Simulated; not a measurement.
TiAs in the zincblende structure

Method: PBE, scalar-relativistic; no spin polarisation; PAW, 420 eV, 12×12×12 k-mesh, Gaussian smearing of 0.05 eV; PAW files: the program's generated set soft_2.

```xyz
2
Lattice="0.0000 2.8808 2.8808 2.8808 0.0000 2.8808 2.8808 2.8808 0.0000" Properties=species:S:1:pos:R:3 pbc="T T T"
Ti    0.0000    0.0000    0.0000
As    1.4404    1.4404    1.4404
```

The structure was built from a prototype; whether the compound forms in it isn't claimed.

The run above is the reference. The same cell was run again with other input settings; several of them aren't fit for production, so the rows show the settings' effect and aren't properties of the material.

| keys changed | outcome | ΔE (meV/atom) | P (GPa) | gap on the mesh (eV) | cell moment (μB) | largest force component (eV/Å) | SCF iterations | rough core-seconds | new warnings |
| --- | --- | --- | --- | --- | --- | --- | --- | --- | --- |
| none (reference) | converged | 0.0 | 0.0 | metal | – | 0.000 | – | – | – |
| scf.algorithm: "density_mixing"; kpoints.mp_grid.grid: [12, 12, 12] → [8, 8, 8] | converged | 1.0 | 0.1 | metal | – | 0.000 | 6 | 2.1 | – |
| hamiltonian.hubbard: {"sites": [{"species": "Ti", "l": "d", "u_eff": 2.0}], "double_counting": "fll"}; kpoints.mp_grid.grid: [12, 12, 12] → [15, 15, 15] | converged | – | 1.6 | metal | – | 0.000 | 10 | 17 | filled band counts differ across k points |
| hamiltonian.hubbard: {"sites": [{"species": "Ti", "l": "d", "u_eff": 4.0}], "double_counting": "fll"} | converged | – | 3.5 | metal | – | 0.000 | 10 | 9 | filled band counts differ across k points |
| scf.occupations.method: "gaussian" → "cold"; scf.occupations.width: 0.05 → 0.025; basis.ecutwfc: 420 → "51.4 Ry" | converged | -1.0 | 0.0 | metal | – | 0.000 | 7 | 11 | – |
| scf.occupations.method: "gaussian" → "methfessel_paxton"; scf.occupations.width: 0.05 → 0.15 | converged | 0.1 | 0.0 | metal | – | 0.000 | 7 | 7 | – |
| basis.xc_grid: 3 | converged | 0.0 | 0.0 | metal | – | 0.000 | 7 | 5 | – |

ΔE is the energy with the smearing extrapolated to zero. It is left out where the change alters the Hamiltonian or the spin treatment. The varied runs start from atomic densities (corrected by the program's trained start where that serves), with the default search for lower states unless a row changes it.

(1) What happens with these changes: kpoints.mp_grid.grid: [12, 12, 12] → [4, 4, 4]?

Answer:

(1) outcome converged, ΔE (meV/atom) 13.8, P (GPa) 0.2, gap on the mesh (eV) metal, largest force component (eV/Å) 0.000, SCF iterations 6, rough core-seconds 0.9.

2 further runs (cut off, refused for memory, with changed atoms or starts, or in doubt) are left out.

Of the reference: The cell is a metal with an odd number of electrons, and spin polarisation wasn't tried.

Hardware for the timed runs behind this: 2 threads of Arm Neoverse V2. The hosts were shared with other jobs. The program was a development build.
